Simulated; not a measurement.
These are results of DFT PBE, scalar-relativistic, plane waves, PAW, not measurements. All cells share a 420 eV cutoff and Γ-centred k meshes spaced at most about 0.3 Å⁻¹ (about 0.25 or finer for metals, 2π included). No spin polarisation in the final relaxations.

All energies are static (0 K, no zero-point motion).

Two relaxed structures of BeB2N:

1.

Space group P4/mmm (No. 123). a = 2.955 Å, b = 2.955 Å, c = 4.240 Å, α = 90.00°, β = 90.00°, γ = 90.00°
```csv
atom,site,symmetry,x,y,z
Be,1d,4/mmm,0.5000,0.5000,0.5000
B,2g,4mm,0.0000,0.0000,0.3162
N,1a,4/mmm,0.0000,0.0000,0.0000
```

2.

Space group R3m:H (No. 160). a = 2.518 Å, b = 2.518 Å, c = 16.149 Å, α = 90.00°, β = 90.00°, γ = 120.00°
| atom | site | symmetry | x | y | z |
| --- | --- | --- | --- | --- | --- |
| Be | 3a | 3m | 0.0000 | 0.0000 | 0.1173 |
| B | 3a | 3m | 0.3333 | 0.6667 | 0.3173 |
| B | 3a | 3m | 0.3333 | 0.6667 | 0.2067 |
| N | 3a | 3m | 0.0000 | 0.0000 | 0.0154 |

Question: Which is lower in energy, and by how much?

Answer: Cell 2 is lower, by 0.42 eV/atom. Cell 1 has space group P4/mmm (No. 123), 9.3 Å³/atom and no gap on its mesh; cell 2 has space group R3m (No. 160), 7.4 Å³/atom and no gap. Counting B or Be atoms around N (for each partner element, those within 1.25 times its shortest distance or 1.15 times the sum of covalent radii, where it is the nearest in units of that sum or under 1.3), cell 1 has N 2 and cell 2 has N 4. Cell 1 and cell 2 both hold B–B pairs. The denser one is the lower, and pressure would at first widen the difference. Both come from invented guesses.

In P4/mmm, R3m an odd number of electrons in the primitive cell allows no gap without spin; a larger cell or a magnetic state could open one. Cells relaxed within their symmetry can be saddle points.

Timing: of two of the runs behind this (PBE cell relaxation; inputs of 4 atoms), the shorter took 94 s of wall time and the longer 9.5 min, on one thread of Arm Neoverse N1. Launch command: `dft run input.yaml --threads 1 --pin off --max-ram 2560MiB --backend cpu --events-out ev --progress --plain --runs-dir out`. The hosts were shared, and the program was a development build.
